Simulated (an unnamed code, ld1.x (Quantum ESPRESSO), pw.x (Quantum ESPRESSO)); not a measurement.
pw.x on bcc Al: one setting changed

Potential: PAW, ld1.x (Quantum ESPRESSO) 7.5, PBE; core [Ne], reference 3s2 3p1; waves: 3s (bound): rcut 2.12, rcutus 2.36 bohr; 3s channel at 0.15 Ry: rcut 2.12, rcutus 2.36 bohr; 3p (bound): rcut 1.28, rcutus 1.76 bohr; 3p channel at 0.75 Ry: rcut 1.28, rcutus 1.76 bohr; 3d channel at 0.05 Ry: rcut 1.56, rcutus 1.94 bohr; 3d channel at 1.5 Ry: rcut 1.56, rcutus 1.94 bohr; local part: all-electron potential smoothed inside 1.56 bohr (lloc = -2); core correction: a·sin(br)/r model core inside 1.60 bohr; augmentation: PSQ, inside the norm-conserving radii.

The reference run (k-mesh 14³, cutoffs 40/360 Ry, Fermi–Dirac 0.01 Ry, mixing_beta 0.4, conv_thr 1e-9, no spin) gives 0.10 GPa at 16.945 Å³/atom, where all-electron LAPW gives 0.07 GPa. This run, with its own iteration cap, changes occupations to fixed, a wrong or extreme entry chosen on purpose.

```
&control
  calculation='scf', prefix='x', pseudo_dir='./', outdir='./tmp', tstress=.true., disk_io='none'
/
&system
  ibrav=0, nat=1, ntyp=1, ecutwfc=40, ecutrho=360, nbnd=8,
  occupations='fixed'
/
&electrons
  conv_thr=1e-09, mixing_beta=0.4, electron_maxstep=70
/
ATOMIC_SPECIES
Al 1.0 Al.UPF
CELL_PARAMETERS angstrom
  -1.61805716 1.61805716 1.61805716
  1.61805716 -1.61805716 1.61805716
  1.61805716 1.61805716 -1.61805716
ATOMIC_POSITIONS crystal
Al 0.0000 0.0000 0.0000
K_POINTS automatic
14 14 14 0 0 0
```

```bash
pw.x < Al.scf.in > Al.scf.out
```

Q: How does the run end?

A: It stops with "electrons: charge is wrong: smearing is needed".

```
Message from routine setup:
     the system is metallic, specify occupations
     Message from routine setup:
     using ibrav=0 with symmetry is DISCOURAGED, use correct ibrav instead
     lattice parameter (alat)  =       5.2961  a.u.
     unit-cell volume          =     114.3505 (a.u.)^3
     number of electrons       =         3.00
     number of Kohn-Sham states=            8
     kinetic-energy cutoff     =      40.0000  Ry
     charge density cutoff     =     360.0000  Ry
     scf convergence threshold =      1.0E-09
     Exchange-correlation= SLA  PW   PBX  PBC
     number of k points=   104
     iteration #  1     ecut=    40.00 Ry     beta= 0.40
     Error in routine electrons (1):
     charge is wrong: smearing is needed
```

The run took about 3.1 s on one core of a shared host (Neoverse-V1, 32 threads, 247 GiB, load 18).
